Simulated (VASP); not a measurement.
# InAs: elastic tensor from stress against strain

InAs, F-43m (no. 216), 2 atoms in the cell. R2SCAN, elastic tensor from stress against strain; PAW potentials In_d, As (PBE set).

Geometry: relaxed with this functional; Strain step: 0.005.

## Input

INCAR:
```
SYSTEM = InAs
  PREC = Accurate
  ENCUT = 430
  EDIFF = 1E-7
  ISMEAR = 0
  SIGMA = 0.02
  LREAL = .FALSE.
  LASPH = .TRUE.
  ALGO = Normal
  NELM = 120
  LWAVE = .FALSE.
  LCHARG = .FALSE.
  METAGGA = R2SCAN
  LMIXTAU = .TRUE.
  ISIF = 2
  KPAR = 4
  IBRION = 2
  NSW = 30
  EDIFFG = -0.002
```

KPOINTS:
```
Automatic mesh
0
Gamma
  12 12 12
  0 0 0
```

POSCAR.step1:
```
AsIn
 1.0000000000000000
     0.0000000000000000    3.0547473451529710    3.0547473451529710
     3.0394736084272060    0.0000000000000000    3.0547473451529710
     3.0394736084272060    3.0547473451529710    0.0000000000000000
 In  As
   1   1
Direct
  0.0000000000000000  0.0000000000000000  0.0000000000000000
  0.7500000000000000  0.7500000000000000  0.7499999999999998
```

POSCAR.step2:
```
AsIn
 1.0000000000000000
     0.0000000000000000    3.0547473451529710    3.0547473451529710
     3.0700210818787355    0.0000000000000000    3.0547473451529710
     3.0700210818787355    3.0547473451529710    0.0000000000000000
 In  As
   1   1
Direct
  0.0000000000000000  0.0000000000000000 -0.0000000000000000
  0.7500000000000003  0.7500000000000003  0.7499999999999996
```

POSCAR.step3:
```
AsIn
 1.0000000000000000
     0.0000000000000000    3.0471104767900887    3.0471104767900887
     3.0547473451529710   -0.0076368683628824    3.0547473451529710
     3.0547473451529710    3.0547473451529710   -0.0076368683628824
 In  As
   1   1
Direct
  0.0000000000000000  0.0000000000000000  0.0000000000000000
  0.7500000000000002  0.7499999999999997  0.7499999999999997
```

POSCAR.step4:
```
AsIn
 1.0000000000000000
     0.0000000000000000    3.0623842135158532    3.0623842135158532
     3.0547473451529710    0.0076368683628824    3.0547473451529710
     3.0547473451529710    3.0547473451529710    0.0076368683628824
 In  As
   1   1
Direct
  0.0000000000000000  0.0000000000000000 -0.0000000000000000
  0.7500000000000003  0.7500000000000000  0.7499999999999996
```

Commands (each step's output is kept before the next begins):
```
cat potpaw_PBE.64/In_d/POTCAR potpaw_PBE.64/As/POTCAR > POTCAR
cp POSCAR.step1 POSCAR
mpirun -np 4 vasp_std > vasp.out
rm WAVECAR CHG
cp POSCAR.step2 POSCAR
mpirun -np 4 vasp_std > vasp.out
rm WAVECAR CHG
cp POSCAR.step3 POSCAR
mpirun -np 4 vasp_std > vasp.out
rm WAVECAR CHG
cp POSCAR.step4 POSCAR
mpirun -np 4 vasp_std > vasp.out
```

## Result

- Bulk modulus (GPa): 57.1
- Shear modulus (GPa): 29.0
- Lowest eigenvalue of the elastic tensor (GPa): 37.8

Elastic tensor (GPa):

|  | xx | yy | zz | yz | xz | xy |
|---|---|---|---|---|---|---|
| xx | 82.3 | 44.5 | 44.5 | 0.0 | 0.0 | 0.0 |
| yy | 44.5 | 82.3 | 44.5 | 0.0 | 0.0 | 0.0 |
| zz | 44.5 | 44.5 | 82.3 | 0.0 | 0.0 | 0.0 |
| yz | 0.0 | 0.0 | 0.0 | 38.7 | 0.0 | 0.0 |
| xz | 0.0 | 0.0 | 0.0 | 0.0 | 38.7 | 0.0 |
| xy | 0.0 | 0.0 | 0.0 | 0.0 | 0.0 | 38.7 |

Limits: the cell was relaxed beforehand at a higher cutoff and on a dense mesh; whether these settings would do for relaxing it wasn't tried.

VASP 6.6.1 took 1200 s on 4 cores (Intel Xeon Platinum 8259CL @ 2.50GHz (Skylake/Cascade Lake)), a shared host.
